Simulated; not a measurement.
Method: DFT PBE, scalar-relativistic, plane waves, PAW. Settings: cutoff 420 eV, Γ-centred meshes spaced at most about 0.3 Å⁻¹, and about 0.25 Å⁻¹ or finer for metals (2π included), Gaussian smearing. No spin polarisation.

Energies over the elements count from the elements' standard structures at the same level, with no fitted energy shifts.

These are static total energies at zero pressure. The comparison covers the computed candidates alone. Spin–orbit coupling, which can matter for Hf, is left out.

A search for HfSi3 gave 7 distinct relaxed structures. Coordination counts Si atoms around Hf (those within 1.25 times the shortest such distance or 1.15 times the sum of covalent radii, 1.27 where that leaves under three). Cells relaxed within their symmetry can be saddle points.

Task: Which structure of HfSi3 came out lowest?

Result: The one with the TiAl3 (D0_22) type, space group I4/mmm (No. 139), reached from: TiAl3 (D0_22) type (I4/mmm). It has a = 3.783 Å, c = 8.839 Å, 15.8 Å³/atom, no gap on the mesh. Hf is surrounded by 4 Si at 2.68 Å and 8 Si at 2.91 Å; Si on a site of symmetry 4/mmm is surrounded by 4 Hf at 2.68 Å and 8 Si at 2.91 Å; Si on a site of symmetry -4m2 has 4 Si at 2.68 Å, 4 Hf at 2.91 Å and 4 Si at 2.91 Å. Its energy over the elements is −0.12 eV/atom. It lies below the elements, which doesn't yet make it stable against other compounds or structures. An observed structure of this formula, if there is one, may be missing.

```cif
data_structure
_symmetry_space_group_name_H-M 'I4/mmm'
_symmetry_Int_Tables_number 139
_cell_length_a 3.7834
_cell_length_b 3.7834
_cell_length_c 8.8387
_cell_angle_alpha 90.000
_cell_angle_beta 90.000
_cell_angle_gamma 90.000
_cell_volume 126.52
loop_
_atom_site_label
_atom_site_type_symbol
_atom_site_symmetry_multiplicity
_atom_site_Wyckoff_symbol
_atom_site_fract_x
_atom_site_fract_y
_atom_site_fract_z
_atom_site_occupancy
Hf1 Hf 2 a 0.00000 0.00000 0.00000 1
Si1 Si 2 b 0.50000 0.50000 0.00000 1
Si2 Si 4 d 0.50000 0.00000 0.25000 1
```

Task: How much higher is the Pm-3m structure with 15.7 Å³/atom and coordination Hf 12 (reached from: ScPt3 type (Pm-3m))?

Result: 67 meV/atom. It has the Cu3Au (L1_2) type. It has no gap on its mesh.

Task: How much higher is the P6/mmm structure with 24.5 Å³/atom and coordination Hf 8 (reached from: Li3N type (P6/mmm))?

Result: 0.85 eV/atom. It has the anti-Li3N type. It has no gap on its mesh.

Some candidate types were left out of the draw beforehand, so a known form may be missing.
